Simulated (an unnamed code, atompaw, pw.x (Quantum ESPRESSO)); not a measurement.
**From atom to crystal: PAW (atompaw) potential for K**

K (Z = 19), PAW, made with atompaw 4.2.0.5 (PBEsol, scalar-relativistic). Core [Ne], reference 3s2 3p6 4s0.75 4p0.25. Waves: 3s (bound): rc 1.90 bohr; 4s (bound): rc 2.22 bohr; 3p (bound): rc 2.05 bohr; 4p (bound): rc 2.60 bohr; 3d channel at -0.1 Ry: rc 2.00 bohr; 3d channel at 0.3 Ry: rc 2.60 bohr. Local part: bessel scheme, radius 1.90 bohr. Core correction: smooth core density matched at 2.55 bohr. Augmentation charge: gaussian compensation charge, radius 1.90 bohr; PAW radius 2.60 bohr; waves and projectors: custom rrkj vanderbiltortho.

Atomic tests: cutoffs needed: 18 Ry and 30 Ry (the cutoffs (Ry, on a coarse ladder) from which the occupation-weighted sum of valence levels, in a spherical-Bessel basis at the reference potential, stays within 10 and 1 mRy of its value at 400 Ry); ghost test: no extra level below or beside the all-electron valence levels (s, p, d, f tested) (spherical-Bessel basis up to 400 Ry, 20 bohr box); lowest eigenvalue of the overlap operator: 0.10 (p channel).

Crystal test: bcc K in pw.x 7.5, no spin, 9³ k-points, Fermi–Dirac smearing 0.01 Ry, cutoffs 40/400 Ry. The reference is all-electron LAPW (unnamed code) with the same functional, mesh and smearing; V0 and B0 come from Birch–Murnaghan fits to the pressures at five volumes. Errors are pseudo minus all-electron; Δ is the rms difference of the E(V) curves that follow from these fits, minima aligned, over ±6 % about the mean V0. Mesh and smearing are coarse, so the numbers serve the comparison and aren't converged zero-temperature values; the lattice is a test structure that the element need not adopt.

All-electron: a0 = 5.222 Å (V0 = 71.21 Å³/atom), B0 = 3.6 GPa.

**Question.** How far does the potential miss the all-electron equation of state?

**Answer.** mean pressure error (GPa): +0.00; a0 (Å): 5.222; a0 error (%): +0.00; B0 error (%): -0.1; Δ (meV/atom): 0.0.

| V (Å³/atom) | P all-electron (GPa) | P pseudo (GPa) |
| --- | --- | --- |
| 67.914 | 0.19 | 0.19 |
| 69.701 | 0.08 | 0.08 |
| 71.488 | -0.01 | -0.01 |
| 73.275 | -0.10 | -0.10 |
| 75.062 | -0.17 | -0.17 |

**Question.** At the middle volume, how do free energy and pressure move when the wave cutoff is lowered (ecutrho held at 400 Ry)?

**Answer.**

| cutoff (Ry) | shift of F (meV/atom) | shift of P (GPa) |
| --- | --- | --- |
| 18 | +82.1 | -1.17 |
| 24 | +28.6 | -0.07 |
| 32 | +3.6 | -0.07 |

The run at the middle volume (35 k-points, 18 iterations) took about 48 s on one core of a shared host (Intel(R) Xeon(R) Platinum 8259CL CPU @ 2.50GHz, 96 threads, 755 GiB, load 51).
